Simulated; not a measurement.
BaZrO₃ built on the cubic perovskite prototype, relaxed with r2SCAN in a plane-wave code: space group Pm-3m (No. 221), cubic; a = 4.205 Å in the conventional setting, 14.87 Å³ an atom. Ba is surrounded by 12 O at 2.97 Å; Zr is surrounded by 6 O at 2.10 Å; O is surrounded by 2 Zr at 2.10 Å and 4 Ba at 2.97 Å. It was then strained (uniaxial along z, other directions held), atoms relaxed again within the symmetry left. Unstrained, HSE06 gives 4.686 eV (R → Γ, 4×4×4 mesh), and the band edges keep their places in every row. Only one sign of strain is shown, since it lowers the symmetry, and equivalent edge states can then move with another slope on the other side. Stress is positive in compression. Calculated for a static, non-magnetic cell.

Axes as in this cell:
```
CELL_PARAMETERS angstrom
4.20535 0.00000 0.00000
0.00000 4.20535 0.00000
0.00000 0.00000 4.20535
ATOMIC_POSITIONS crystal
Ba 0.00000 0.00000 0.00000
Zr 0.50000 0.50000 0.50000
O 0.50000 0.50000 0.00000
O 0.50000 0.00000 0.50000
O 0.00000 0.50000 0.50000
```

```
strain (%)        ε  ΔE_g, HSE06 (eV)  Δσ_zz, r2SCAN (GPa)  Δ(r2SCAN+SOC gap)
      +1.0  +0.0100            -0.050                -3.02             -0.048
      +3.0  +0.0300            -0.144                -8.17             -0.143
      +4.0  +0.0400            -0.188               -10.34             -0.188
```

**Question.** Fit ΔE_g = a x + b x² to these rows by least squares, with x = ε.

**Answer.** The normal equations take Σx² = 2.600e-03, Σx³ = 9.200e-05, Σx⁴ = 3.380e-06, ΣxΔE = -1.234e-02 and Σx²ΔE = -4.354e-04, and give a = -5.10 eV, b = +10.0 eV; the largest residual is 0.000 eV.

**Question.** Fit the change of σ_zz in the same way.

**Answer.** Δσ_zz = -315.4 x + (1424) x² GPa. The slope, 315 GPa, is C₁₁ in these axes.

**Question.** Predict the withheld row at +2.0 % (x = +0.0200).

**Answer.** ΔE_g ≈ -5.10 × (+0.0200) + (10.0) × (+0.0200)² = -0.098 eV, and Δσ_zz ≈ -5.74 GPa. The runs give -0.098 eV and -5.74 GPa, off by 0.000 eV and 0.00 GPa.

**Question.** Fit the last column too (unstrained value 3.700 eV), and predict it for the withheld row.

**Answer.** Δ = -4.89 x + (4.6) x² eV, which gives -0.096 eV at x = +0.0200; the run gives -0.096 eV. Its slope is 0.96 of HSE06's.

Only the levels marked +SOC include spin-orbit coupling.

The meshes of the hybrids are coarse, so their gaps aren't converged to the digits shown.

Cost: 15 timed runs behind this (inputs of 5 atoms) took 2.6 to 62 s of wall time each (median 14 s), on 2 threads of AMD EPYC 7R13 (Zen 3), plus one NVIDIA H100 GPU for 10 of the runs. Among them: r2SCAN single point (5 runs), 2.6 to 4.7 s each on 2 threads; HSE06 single point (5 runs), 24 to 62 s each on one NVIDIA H100 GPU, with 2 threads. This isn't a like-for-like benchmark. The hosts were shared, so the times are rough. The program was a development build.
